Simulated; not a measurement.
These are results of an electronic-structure code, DFT PBE, scalar-relativistic, plane waves, PAW, not measurements. Settings: cutoff 420 eV, Γ-centred meshes spaced at most about 0.3 Å⁻¹, and about 0.25 Å⁻¹ or finer for metals (2π included), Gaussian smearing. Spin is collinear in cells that carry moments; the others ran without spin or lost their moments.

Temperature and zero-point effects are left out.

Two forms of CdIrC6N6 were relaxed alike.

1. (parallel moments up to 0.3 μB)

```yaml
crystal:
  lattice:
    - [0.00000, 5.53164, 5.53164]
    - [5.53164, 0.00000, 5.53164]
    - [5.53164, 5.53164, 0.00000]
  atoms:
    - { symbol: Cd, position: [0.50000, 0.50000, 0.50000] }
    - { symbol: Ir, position: [0.00000, 0.00000, 0.00000] }
    - { symbol: C, position: [0.81768, 0.18232, 0.18232] }
    - { symbol: C, position: [0.18232, 0.81768, 0.18232] }
    - { symbol: C, position: [0.18232, 0.18232, 0.81768] }
    - { symbol: C, position: [0.18232, 0.81768, 0.81768] }
    - { symbol: C, position: [0.81768, 0.18232, 0.81768] }
    - { symbol: C, position: [0.81768, 0.81768, 0.18232] }
    - { symbol: N, position: [0.71222, 0.28778, 0.28778] }
    - { symbol: N, position: [0.28778, 0.71222, 0.28778] }
    - { symbol: N, position: [0.28778, 0.28778, 0.71222] }
    - { symbol: N, position: [0.28778, 0.71222, 0.71222] }
    - { symbol: N, position: [0.71222, 0.28778, 0.71222] }
    - { symbol: N, position: [0.71222, 0.71222, 0.28778] }
```

2. (no moments)

```yaml
crystal:
  lattice:
    - [0.00000, 5.53445, 5.53445]
    - [5.53445, 0.00000, 5.53445]
    - [5.53445, 5.53445, 0.00000]
  atoms:
    - { symbol: Cd, position: [0.00000, 0.00000, 0.00000] }
    - { symbol: Ir, position: [0.50000, 0.50000, 0.50000] }
    - { symbol: C, position: [0.78475, 0.21524, 0.21524] }
    - { symbol: C, position: [0.21524, 0.78475, 0.21524] }
    - { symbol: C, position: [0.21524, 0.21524, 0.78475] }
    - { symbol: C, position: [0.21524, 0.78475, 0.78475] }
    - { symbol: C, position: [0.78475, 0.21524, 0.78475] }
    - { symbol: C, position: [0.78475, 0.78475, 0.21524] }
    - { symbol: N, position: [0.67924, 0.32076, 0.32076] }
    - { symbol: N, position: [0.32076, 0.67924, 0.32076] }
    - { symbol: N, position: [0.32076, 0.32076, 0.67924] }
    - { symbol: N, position: [0.32076, 0.67924, 0.67924] }
    - { symbol: N, position: [0.67924, 0.32076, 0.67924] }
    - { symbol: N, position: [0.67924, 0.67924, 0.32076] }
```

Question: Which placement of the atoms is lower in energy, and by how much?

Answer: Cell 1 is lower, by 253 meV/atom. The two share one framework of sites and differ in which element sits where. Cell 1 has space group Fm-3m (No. 225), 24.2 Å³/atom and no gap on its mesh; cell 2 has space group Fm-3m (No. 225), 24.2 Å³/atom and no gap. The shortest distance is 1.17 Å (C–N) in cell 1 and 1.17 Å (C–N) in cell 2. Their magnetic states differ too, which can make part of the margin. Even the lower one lies +0.39 eV/atom against the reference forms of the elements (uncorrected), so neither is stable at this level. In cell 1, Cd is surrounded by 6 N at 2.35 Å; around Ir lie 6 C at 2.02 Å; around C lie 1 N at 1.17 Å and 1 Ir at 2.02 Å; N has 1 C at 1.17 Å and 1 Cd at 2.35 Å. In cell 2, around Cd lie 6 C at 2.38 Å; Ir has 6 N at 1.98 Å; C is surrounded by 1 N at 1.17 Å and 1 Cd at 2.38 Å; around N lie 1 C at 1.17 Å and 1 Ir at 1.98 Å. Both come from invented guesses.

Spin–orbit coupling, which can matter for Ir, is left out. The magnetic state reached may not be the lowest. Cells relaxed within their symmetry can be saddle points.
